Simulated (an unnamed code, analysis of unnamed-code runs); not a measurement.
## Does P_S go to the (100) surface of RuS2?

How does the energy of P_S change with depth under the (100) face of RuS2? Model: a cell of 96 host atoms with 1 S taken out and 1 P put in, a symmetric slab with vacuum.

Program: the unnamed code. Level of theory: plane-wave PAW DFT, PBEsol and LDA; a slab with vacuum, neutral defects. Results are calculated unless marked as measured.

## (1) Set-up

The cell holds 96 atoms: 32 Ru, 63 S and 1 P. Cell: a = 11.261 Å, b = 11.261 Å, c = 23.000 Å, α = 90.0°, β = 90.0°, γ = 90.0°. It derives from RuS2 (space group Pa-3), repeated 2×2×1. Vacuum lies along c. Nearest the centre at fractional (0.691, 0.558, 0.707): P94 at 0.00 Å, S67 at 2.20 Å, Ru77 at 2.28 Å, Ru8 at 2.32 Å, S92 at 3.12 Å, S90 at 3.18 Å, S66 at 3.18 Å, S72 at 3.36 Å.

The cell's shortest repeat is 11.3 Å.

## (2) The clean slab

The slab is cut stoichiometric, symmetric and without a dipole, at the in-plane lattice of the database's bulk structure, and all its atoms relax. Miller indices refer to pymatgen's conventional standard cell, whose axes can be ordered otherwise than in the space-group symbol.

The input, slab/input.yaml:

```yaml
crystal:
  lattice:
    - [5.63061, 0.0, 0.0]
    - [0.0, 5.63061, 0.0]
    - [0.0, 0.0, 23.0]
  atoms:
    - { symbol: Ru, position: [0.5, 0.5, 0.4387977] }
    - { symbol: Ru, position: [0.5, 1.0, 0.3163932] }
    - { symbol: Ru, position: [1.0, 0.5, 0.3163932] }
    - { symbol: Ru, position: [1.0, 1.0, 0.4387977] }
    - { symbol: Ru, position: [0.5, 0.5, 0.6836068] }
    - { symbol: Ru, position: [0.5, 1.0, 0.5612023] }
    - { symbol: Ru, position: [1.0, 0.5, 0.5612023] }
    - { symbol: Ru, position: [1.0, 1.0, 0.6836068] }
    - { symbol: S, position: [0.8882042, 0.1117958, 0.2890245] }
    - { symbol: S, position: [0.1117958, 0.6117958, 0.4661664] }
    - { symbol: S, position: [0.6117958, 0.8882042, 0.4114291] }
    - { symbol: S, position: [0.3882042, 0.3882042, 0.3437618] }
    - { symbol: S, position: [0.6117958, 0.6117958, 0.2890245] }
    - { symbol: S, position: [0.3882042, 0.1117958, 0.4661664] }
    - { symbol: S, position: [0.8882042, 0.3882042, 0.4114291] }
    - { symbol: S, position: [0.1117958, 0.8882042, 0.3437618] }
    - { symbol: S, position: [0.8882042, 0.1117958, 0.5338336] }
    - { symbol: S, position: [0.1117958, 0.6117958, 0.7109755] }
    - { symbol: S, position: [0.6117958, 0.8882042, 0.6562382] }
    - { symbol: S, position: [0.3882042, 0.3882042, 0.5885709] }
    - { symbol: S, position: [0.6117958, 0.6117958, 0.5338336] }
    - { symbol: S, position: [0.3882042, 0.1117958, 0.7109755] }
    - { symbol: S, position: [0.8882042, 0.3882042, 0.6562382] }
    - { symbol: S, position: [0.1117958, 0.8882042, 0.5885709] }
basis:
  ecutwfc: 420
  xc_grid: 2
hamiltonian:
  xc: pbesol
  pseudopotentials: { kind: paw, paw: { folder: soft_1 }, xc_functional: pbe }
kpoints:
  mp_grid: { grid: [4, 4, 1] }
scf:
  occupations: { method: fermi_dirac, width: 0.01 }
  max_iter: 80
relax:
  f_tol: 0.01
  max_steps: 100
  random_displacement: { amplitude: 0.03, seed: 4132 }
output:
  forces: true
  eigenvalues: true
```

Run with:

```sh
> dft run input.yaml --threads 32 --pin off --max-ram 84787MiB --backend cuda --events-out ev --progress --plain --runs-dir out --max-vram 78GiB
```

Numbers of over 12 decimals in the logs are rounded to 6 here.

What it wrote:

```text
[...]
Engine: dft, aarch64-unknown-linux-gnu
[...]
Pseudopotential: Ru, paw, valence charge 16, recommended cutoff 420 eV (normal), soft_1/Ru.paw
Pseudopotential: S, paw, valence charge 6, recommended cutoff 420 eV (normal), soft_1/S.paw
Functional definition: PBEsol
[...]
Crystal: 24 atoms, lattice volume = 729.187 Å³
Basis set: ecut = 420 eV, 14257 PW (Γ), exchange–correlation on 80×80×320 points (8 copies of the dense FFT grid, shifted against one another)
Bands: 136, of which v1, the nominal top of the filled ones, is band 112 counted from 1 (111 counted from 0)
[...]
k-points: 10 of 16 (time reversal used)
[...]
Functional: x = pbesol(κ = 0.804, μ = 0.123457), c = pbesol(β = 0.046)
[...]
preconditioner: auto → Resta (q_TF=auto, 2.241 Å⁻¹)  ε∞=5.8  [insulator: Δε(μ)=0.711 eV  Ē_g=7.911 eV  σ=0.010 eV  W_gap=1.00  n_scr=124 (ndim 8)  ℏωp=17.4 eV  f_vac=0.470  D(μ)=0.00/eV (n_scr^D=0)  ε [...]
SCF iter   2: F=—  HF=-60701.860579 eV  |F-HF|=—  |Δ(HF+E_count)|=   5.66e-2  Δρ=1.16e-2  dr2=1.03e0  ethr=5.60e-4  ⟨swp⟩=3.1  Hψ=2023  notcnv=0  defer=183
[...]
SCF iter   8: F=-60701.795081 eV  HF=-60701.795062 eV  |F-HF|=1.89e-5  |Δ(HF+E_count)|=   4.50e-5  Δρ=6.84e-5  dr2=5.84e-5  ethr=3.20e-8  ⟨swp⟩=12.9  Hψ=7337  notcnv=0
SCF 2 converged in 8 iterations: F = -60701.795081 eV  dr2 = 5.84e-5
[...]
SCF 5 converged in 7 iterations: F = -60702.048179 eV  dr2 = 4.25e-8
relax step   5: F+E_penalty+E_count = -60702.04817924 eV  Δ(F+E_penalty+E_count) = -2.009e-4 eV  max|allowed force component| = 2.363e-3 eV/Å  Δτ_max = 0.0020 Å  (7 SCF iters, accepted)
SCF converged after 7 iterations
[...]
--- Relaxed structure (5 steps of the walk, 5 accepted, 0 SCFs on fresh bases) ---
[...]
```

Run time: 6.5 s. Hardware: 1 × NVIDIA GB200 with 32 threads of Arm Neoverse V2, shared host; peak memory 1.2 GiB; 26 s of CPU time.

The steps of the relaxation:

| step | energy less that of the first step (eV) | largest force component (eV/Å) |
| --- | --- | --- |
| 1 | 0.0000 | 2.2785 |
| 2 | -0.7883 | 0.9183 |
| 3 | -1.0300 | 0.1663 |
| 4 | -1.0412 | 0.0190 |
| 5 | -1.0414 | 0.0024 |

The atoms that moved most (Å, from the sites as typed, ahead of the random displacement, the mean shift of all atoms taken out):

| atom | dx | dy | dz | length |
| --- | --- | --- | --- | --- |
| Ru8 | 0.048 | -0.066 | -0.153 | 0.174 |
| Ru5 | -0.048 | -0.066 | -0.153 | 0.174 |
| Ru3 | -0.048 | -0.066 | 0.153 | 0.174 |
| Ru2 | 0.048 | -0.066 | 0.153 | 0.174 |
| S18 | 0.039 | 0.029 | -0.105 | 0.116 |
| S9 | -0.039 | 0.029 | 0.105 | 0.116 |
| S22 | -0.039 | 0.029 | -0.105 | 0.116 |
| S13 | 0.039 | 0.029 | 0.105 | 0.116 |

Final coordinates:

```xyz
24
Lattice="5.6306 0.0000 0.0000 0.0000 5.6306 0.0000 0.0000 0.0000 23.0000" Properties=species:S:1:pos:R:3
Ru    2.8158    2.8366   10.1101
Ru    2.8682    5.5615    7.4340
Ru    5.5869    2.7462    7.4340
Ru    5.6393    5.6519   10.1100
Ru    2.7716    2.7461   15.5732
Ru    2.8240    5.6519   12.8971
Ru    5.6311    2.8366   12.8971
Ru    5.6835    5.5614   15.5732
S     4.9669    0.6560    6.7560
S     0.6525    3.4859   10.7567
S     3.4664    5.0070    9.4771
S     2.1763    2.1432    7.9258
S     3.4881    3.4713    6.7560
S     2.1720    0.6706   10.7567
S     4.9887    2.1917    9.4771
S     0.6482    4.9585    7.9258
S     4.9873    0.6705   12.2505
S     0.6729    3.4712   16.2511
S     3.4635    4.9583   15.0813
S     2.1734    2.1917   13.5300
S     3.4678    3.4858   12.2505
S     2.1517    0.6559   16.2511
S     4.9916    2.1430   15.0813
S     0.6511    5.0070   13.5300
```

With the common shift taken out, atoms move by up to 0.17 Å from the bulk-cut sites, and by up to 0.15 Å along the normal.

On a dense mesh the slab's energy differs by under 1 meV an atom, so the sampling is kept; the layers are compared at one sampling, where most of this error should cancel, which was not tested.

## (3) Does the supercell reconstruct?

The clean supercell is relaxed from displaced atoms, since a reconstruction that only the larger cell allows would otherwise be counted to the defect.

The input, pristine.relax/input.yaml:

```yaml
crystal:
  lattice:
    - [11.26122, 0.0, 0.0]
    - [0.0, 11.26122, 0.0]
    - [0.0, 0.0, 23.0]
  atoms:
    - { symbol: Ru, position: [0.25004425, 0.25189346, 0.43956741] }
    - { symbol: Ru, position: [0.25469943, 0.49386273, 0.3232153] }
    - { symbol: Ru, position: [0.49611441, 0.24386201, 0.32321524] }
    - { symbol: Ru, position: [0.50076923, 0.50189199, 0.43956589] }
[... 86 atom lines left out ...]
    - { symbol: S, position: [0.8075574, 0.94030169, 0.65570926] }
    - { symbol: S, position: [0.69299699, 0.69462358, 0.58826035] }
    - { symbol: S, position: [0.80793942, 0.80954375, 0.53262831] }
    - { symbol: S, position: [0.6910685, 0.55824162, 0.70657085] }
    - { symbol: S, position: [0.94325355, 0.69030146, 0.65571021] }
    - { symbol: S, position: [0.55781768, 0.94462018, 0.58826286] }
basis:
  ecutwfc: 420
  xc_grid: 2
hamiltonian:
  xc: pbesol
  pseudopotentials: { kind: paw, paw: { folder: soft_1 }, xc_functional: pbe }
kpoints:
  mp_grid: { grid: [2, 2, 1] }
scf:
  occupations: { method: fermi_dirac, width: 0.01 }
  max_iter: 100
output:
  forces: true
relax:
  f_tol: 0.015
  max_steps: 80
  random_displacement: { amplitude: 0.05, seed: 4141 }
```

What it wrote:

```text
[...]
Crystal: 96 atoms, lattice volume = 2916.747 Å³
Basis set: ecut = 420 eV, 56977 PW (Γ), exchange–correlation on 160×160×320 points (8 copies of the dense FFT grid, shifted against one another)
Bands: 544, of which v1, the nominal top of the filled ones, is band 448 counted from 1 (447 counted from 0)
[...]
k-points: 4
[...]
SCF iter   2: F=—  HF=-242807.207633 eV  |F-HF|=—  |Δ(HF+E_count)|=   3.16e-1  Δρ=7.31e-3  dr2=7.67e-1  ethr=2.57e-4  ⟨swp⟩=2.8  Hψ=2793  notcnv=0  defer=347
[...]
SCF iter   9: F=-242807.115806 eV  HF=-242807.115812 eV  |F-HF|=5.44e-6  |Δ(HF+E_count)|=   5.70e-6  Δρ=2.27e-5  dr2=2.51e-5  ethr=1.12e-8  ⟨swp⟩=3.0  Hψ=6686  notcnv=0
SCF 2 converged in 9 iterations: F = -242807.115806 eV  dr2 = 2.51e-5
[...]
SCF 4 converged in 5 iterations: F = -242808.188344 eV  dr2 = 6.03e-8
[...]
SCF 5 converged in 10 iterations: F = -242808.192696 eV  dr2 = 1.20e-8
[...]
relax step   5: F+E_penalty+E_count = -242808.19269596 eV  Δ(F+E_penalty+E_count) = -4.352e-3 eV  max|allowed force component| = 4.742e-3 eV/Å  Δτ_max = 0.0115 Å  (10 SCF iters, accepted)
SCF converged after 10 iterations
[...]
```

Wall time 8.3 s (1 × NVIDIA GB200 with 32 threads); peak memory 1.7 GiB.

Atoms end at most 0.00 Å from the small cell's positions, so the small cell's structure is at least a local minimum.

## (4) The defect, layer by layer

Each layer's defect is relaxed from random displacements. Layer 1 is shown in full.

The input, layer1_M1.relax/input.yaml:

```yaml
crystal:
  lattice:
    - [11.26122, 0.0, 0.0]
    - [0.0, 11.26122, 0.0]
    - [0.0, 0.0, 23.0]
  atoms:
    - { symbol: Ru, position: [0.25003656, 0.25189544, 0.43956404] }
    - { symbol: Ru, position: [0.25471662, 0.49384232, 0.32321238] }
[... 2 atom lines left out ...]
    - { symbol: Ru, position: [0.24614098, 0.24387968, 0.67708027] }
    - { symbol: Ru, position: [0.25077299, 0.50191068, 0.56074686] }
    - { symbol: Ru, position: [0.50005001, 0.25190114, 0.56074721] }
    - { symbol: Ru, position: [0.5047379, 0.49386157, 0.67709393] }
[... 9 atom lines left out ...]
    - { symbol: S, position: [0.05974708, 0.30825142, 0.70658983] }
    - { symbol: S, position: [0.30757792, 0.44034423, 0.65570196] }
[... 1 atom line left out ...]
    - { symbol: S, position: [0.30794573, 0.30956543, 0.53262641] }
[... 1 atom line left out ...]
    - { symbol: S, position: [0.44327537, 0.19033774, 0.65570195] }
    - { symbol: S, position: [0.05781468, 0.44462131, 0.58826656] }
[... 4 atom lines left out ...]
    - { symbol: Ru, position: [0.24612494, 0.74385825, 0.67710543] }
[... 1 atom line left out ...]
    - { symbol: Ru, position: [0.50005015, 0.75190665, 0.56074664] }
    - { symbol: Ru, position: [0.50472661, 0.99384493, 0.67709786] }
[... 8 atom lines left out ...]
    - { symbol: S, position: [0.44285769, 0.55957039, 0.53262295] }
    - { symbol: S, position: [0.05974352, 0.80825698, 0.70657434] }
    - { symbol: S, position: [0.30756758, 0.94032181, 0.65569462] }
    - { symbol: S, position: [0.19302154, 0.69464854, 0.58826215] }
    - { symbol: S, position: [0.30796045, 0.80956883, 0.53262178] }
    - { symbol: S, position: [0.19112235, 0.55824943, 0.70658713] }
    - { symbol: S, position: [0.44327613, 0.69032861, 0.65571521] }
[... 5 atom lines left out ...]
    - { symbol: Ru, position: [0.74612346, 0.24384466, 0.67710428] }
    - { symbol: Ru, position: [0.75076316, 0.50189162, 0.56074579] }
    - { symbol: Ru, position: [1.00006516, 0.25189698, 0.56075319] }
    - { symbol: Ru, position: [1.0047236, 0.4938477, 0.67709843] }
[... 1 atom line left out ...]
    - { symbol: S, position: [0.55794435, 0.30955704, 0.46768434] }
[... 7 atom lines left out ...]
    - { symbol: S, position: [0.55974701, 0.30825354, 0.70657328] }
    - { symbol: S, position: [0.80757187, 0.44031645, 0.65571529] }
    - { symbol: S, position: [0.6929854, 0.19462415, 0.58827587] }
    - { symbol: S, position: [0.80795083, 0.30954304, 0.53263324] }
    - { symbol: S, position: [0.69109144, 0.05822348, 0.70657681] }
    - { symbol: S, position: [0.94326697, 0.19034157, 0.65571726] }
    - { symbol: S, position: [0.55782005, 0.44463225, 0.58826218] }
[... 4 atom lines left out ...]
    - { symbol: Ru, position: [0.74611778, 0.74383753, 0.67708419] }
    - { symbol: Ru, position: [0.75075314, 1.00191005, 0.56074636] }
    - { symbol: Ru, position: [1.00004108, 0.7518991, 0.56074097] }
    - { symbol: Ru, position: [1.00472631, 0.99384744, 0.67709307] }
[... 1 atom line left out ...]
    - { symbol: S, position: [0.55793795, 0.80955344, 0.46769171] }
[... 3 atom lines left out ...]
    - { symbol: S, position: [0.69286351, 0.55954895, 0.46768575] }
[... 2 atom lines left out ...]
    - { symbol: S, position: [0.9428648, 0.55954523, 0.53262434] }
    - { symbol: S, position: [0.55972798, 0.80823515, 0.70658508] }
    - { symbol: S, position: [0.80757032, 0.94032265, 0.65569375] }
    - { symbol: S, position: [0.69299599, 0.69461782, 0.58825636] }
    - { symbol: S, position: [0.80795263, 0.80954564, 0.53262382] }
    - { symbol: P, position: [0.69107559, 0.55826943, 0.70656149] }
    - { symbol: S, position: [0.94326603, 0.69030659, 0.65570265] }
    - { symbol: S, position: [0.55782792, 0.94462893, 0.58826999] }
basis:
  ecutwfc: 420
  xc_grid: 2
hamiltonian:
  xc: pbesol
  pseudopotentials: { kind: paw, paw: { folder: soft_1 }, xc_functional: pbe }
kpoints:
  mp_grid: { grid: [2, 2, 1] }
magnetization:
  spin_polarized: true
  initial_magnetization: 1
  spin_locking: { lock_magnetization: hard }
scf:
  occupations: { method: fermi_dirac, width: 0.01 }
  max_iter: 80
output:
  forces: true
relax:
  f_tol: 0.03
  max_steps: 90
  random_displacement: { amplitude: 0.05, seed: 4133 }
```

What it wrote:

```text
[...]
Crystal: 96 atoms, lattice volume = 2916.747 Å³
Basis set: ecut = 420 eV, 56977 PW (Γ), exchange–correlation on 160×160×320 points (8 copies of the dense FFT grid, shifted against one another)
Bands: 544, of which v1, the nominal top of the filled ones, is band 448 counted from 1 (447 counted from 0)
[...]
k-points: 4
[...]
SCF iter  14: F=-242660.666402 eV  HF=-242660.666407 eV  |F-HF|=4.45e-6  |Δ(HF+E_count)|=   8.47e-7  Δρ=8.47e-6 (↑8.19e-6 ↓8.47e-6)  dr2=1.24e-5  dr2_m=7.12e-8  M=1.000 μB ∫|m|=1.102 μB  ethr=2.51e-9  [...]
SCF 1 converged in 14 iterations: F = -242660.666402 eV  dr2 = 1.24e-5
[...]
relax step   1: F+E_penalty+E_count = -242660.66640216 eV  Δ(F+E_penalty+E_count) = +0.000e0 eV  max|allowed force component| = 1.634e0 eV/Å  Δτ_max = 0.0000 Å  (14 SCF iters, dr2 threshold 2.25e-5 eV [...]
[...]
SCF 2 converged in 9 iterations: F = -242662.043370 eV  dr2 = 2.16e-5
[...]
SCF 4 converged in 10 iterations: F = -242662.616109 eV  dr2 = 6.80e-8
[...]
SCF 5 converged in 9 iterations: F = -242662.618442 eV  dr2 = 1.95e-8
relax step   5: F+E_penalty+E_count = -242662.61844156 eV  Δ(F+E_penalty+E_count) = -2.333e-3 eV  max|allowed force component| = 1.381e-2 eV/Å  Δτ_max = 0.0062 Å  (9 SCF iters, accepted)
SCF converged after 9 iterations
[...]
```

It took 16 s on 1 × NVIDIA GB200 with 32 threads; peak memory 2 GiB.

Step by step:

| step | energy less that of the first step (eV) | largest force component (eV/Å) |
| --- | --- | --- |
| 1 | 0.0000 | 1.6339 |
| 2 | -1.3770 | 1.0206 |
| 3 | -1.9237 | 0.1737 |
| 4 | -1.9497 | 0.0622 |
| 5 | -1.9520 | 0.0138 |

The atoms that moved most (Å, from the sites as typed, ahead of the random displacement, the mean shift of all atoms taken out):

| atom | dx | dy | dz | length |
| --- | --- | --- | --- | --- |
| P94 | -0.067 | 0.047 | -0.223 | 0.238 |
| S19 | -0.038 | -0.003 | -0.001 | 0.038 |
| S67 | 0.015 | -0.021 | 0.021 | 0.033 |
| S91 | 0.012 | 0.031 | 0.004 | 0.033 |
| Ru77 | 0.018 | 0.023 | 0.012 | 0.031 |
| Ru8 | -0.012 | -0.019 | 0.015 | 0.027 |
| S90 | 0.013 | 0.008 | 0.010 | 0.018 |
| S66 | 0.003 | -0.010 | 0.013 | 0.017 |

Neighbours of P94 at the end:

| atom | distance (Å) |
| --- | --- |
| S67 | 2.179 |
| Ru77 | 2.227 |
| Ru8 | 2.235 |
| S92 | 2.918 |
| S90 | 3.117 |
| S72 | 3.179 |
| S66 | 3.208 |
| S47 | 3.218 |

All relaxations:

| layer | depth (Å) | moment (μB) | outcome | structures computed | largest displacement from the input (Å) | time |
| --- | --- | --- | --- | --- | --- | --- |
| 1 | 0.00 | 1 | converged | 5 | 0.24 | 16 s |
| 2 | 1.17 | 1 | converged | 8 | 0.08 | 27 s |
| 3 | 2.72 | 1 | converged | 5 | 0.05 | 20 s |
| 4 | 4.00 | 1 | converged | 6 | 0.07 | 20 s |

The relaxation ends 20 meV an atom lower than the displaced start, with a largest force component of 0.014 eV/Å.

(Part 1 of 2 ends here.)

[Logs are printed without paths, hosts, clocks, repeated set-up lines and the standing remarks that a program may print on its own settings, such as how far it seeks lower states.]

[Hosts, paths, dates, database ids (printed as entryN), source tags and the programs' standing remarks are cut or masked in the printed files.]

[Maps of the electrostatic potential energy from the unnamed code leave out the sawtooth potential of an applied field or a dipole correction, so their vacuum need not be flat.]
